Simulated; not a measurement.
The system is CuO.

```
CELL_PARAMETERS angstrom
3.17953 0.00000 0.00000
-1.58977 2.75356 0.00000
0.00000 0.00000 4.43149
ATOMIC_POSITIONS crystal
Cu 0.00000 0.00000 0.00000
Cu 0.00000 0.00000 0.50000
O 0.33333 0.66667 0.25000
O 0.66667 0.33333 0.75000
```

Measurements of this composition are mostly on another form, of space group No. 15.

```yaml
Program: an electronic-structure code
Task: single point
Functional: PBE
Potentials_or_basis: built-in PAW
Cutoff: "420 eV (not typed: the program's choice for these potentials)"
k_mesh: 10 × 10 × 6
Occupations: fermi-dirac, width 0.05 eV
Spin: no spin polarisation
```

On this cell: pressure 6.2 GPa; largest force under 0.003 eV/Å; band gap on the k mesh none (metal or under the smearing width).

The same run follows on a disturbed copy (atoms moved at random, drawn with an rms of 0.05 Å):

```xyz
4
Lattice="3.1795 0.0000 0.0000 -1.5898 2.7536 0.0000 0.0000 0.0000 4.4315" Properties=species:S:1:pos:R:3 pbc="T T T"
Cu    0.0241    0.0373    0.0194
Cu   -0.0574   -0.0140    2.1883
O     0.0077    1.8196    1.1089
O     1.5719    0.8755    3.3053
```

Problem. What does the disturbed cell give?

Solution. The energy (extrapolated to zero smearing) moves by +7.5 meV/atom; pressure 6.7 GPa; largest force 1.061 eV/Å; band gap on the k mesh none (metal or under the smearing width).

Forces in eV/Å, atoms in the order of the input:
```
Cu   0.112 -0.118 -1.049
Cu   0.003 -0.200  1.042
O   -0.085  0.149 -0.060
O   -0.031  0.169  0.067
```

Stress tensor (GPa, compression positive):
```
-9.42 -0.33 -0.39
-0.33 -8.31 -0.02
-0.39 -0.02 37.88
```

Caveats: the run has no spin polarisation; semilocal functionals often make such compounds metallic where correlation or magnetic order opens a gap, which also shifts bond lengths.

Of two timed runs behind this (PBE single point; inputs of 4 atoms), the shorter needed 1.4 s of wall time and the longer 15 s, on 2 threads of Intel Xeon Platinum 8488C (Sapphire Rapids). Launch command: `dft run input.yaml --threads 2 --pin off --max-ram 5120MiB --backend cpu --events-out ev --progress --plain --runs-dir out`. The hosts were shared, and the program was a development build.
